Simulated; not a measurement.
# C started at a second open point in monoclinic HfO2, 97 atoms, charge −1 (first site at 0.560, 0.270, 0.513 in fractions of the cell)

All numbers come from an electronic-structure code (PAW, plane waves, no spin–orbit coupling) at the single k point (¼, ¼, ¼) without its symmetry partners. The atoms were relaxed with PBEsol in a fixed cell; other functionals are single points on those atoms unless said otherwise. The valence top and gap of the host come from its small cell on a dense mesh, with the band extrema sought between the mesh points, lined up by the mean potential, PBEsol gap 3.97 eV, HSE06 gap 5.67 eV. The charge correction uses an assumed dielectric constant of 18.

Cell: a = 10.192 Å, b = 10.353 Å, c = 10.541 Å, α = 90.00°, β = 99.61°, γ = 90.00°.

Nearest atoms after relaxation, from the placed atom (for vacancies from the middle of the vacant sites): O at 1.43 Å, Hf at 2.18 Å, Hf at 2.23 Å, Hf at 2.52 Å, O at 2.64 Å, O at 2.65 Å, O at 2.65 Å, O at 2.66 Å.

Chemical potentials μ are those of reference phases of the elements at zero temperature by the same functional (the usual solids, diamond for C, grey Sn, and the molecules H2, N2, O2, F2, Cl2, Br2 and S8).

```tsv
functional	E(defect) − E(host) − Σ nμ + q·E_VBM (eV)	monopole (eV)	alignment (eV)	formation energy at E_F = VBM (eV)	moment (μB)	wall time, shared host
PBEsol	8.51	0.11	-0.10	8.52	1.0	80 s on NVIDIA H100 (relaxation)
```

Q: Estimate the formation energy and moment that HSE06 gives on these atoms.

A: 10.00 eV at E_F = VBM (9.98 eV before the monopole term 0.11 eV and the alignment -0.09 eV), moment 1.0 μB.

HSE06 one-electron levels near the gap (the ten most localised at most), from the host's valence top, not corrected for the charge's images:

```csv
level (eV),spin,filling,atoms sharing it,element of the atom with most weight
-0.29,up,1.00,27.2,O
-0.21,down,1.00,21.7,O
-0.18,up,1.00,20.3,O
-0.11,up,1.00,20.5,O
-0.11,down,1.00,20.5,O
-0.07,down,1.00,12.2,C
1.84,up,1.00,4.2,C
2.07,down,1.00,4.2,C
2.35,up,1.00,3.8,C
4.75,down,0.00,5.3,C
```

All elements are taken at their own reference at once; growth conditions shift these energies, within the limits that competing phases set.

One k point and a cell of this size can leave errors of several tenths of an eV in such numbers.
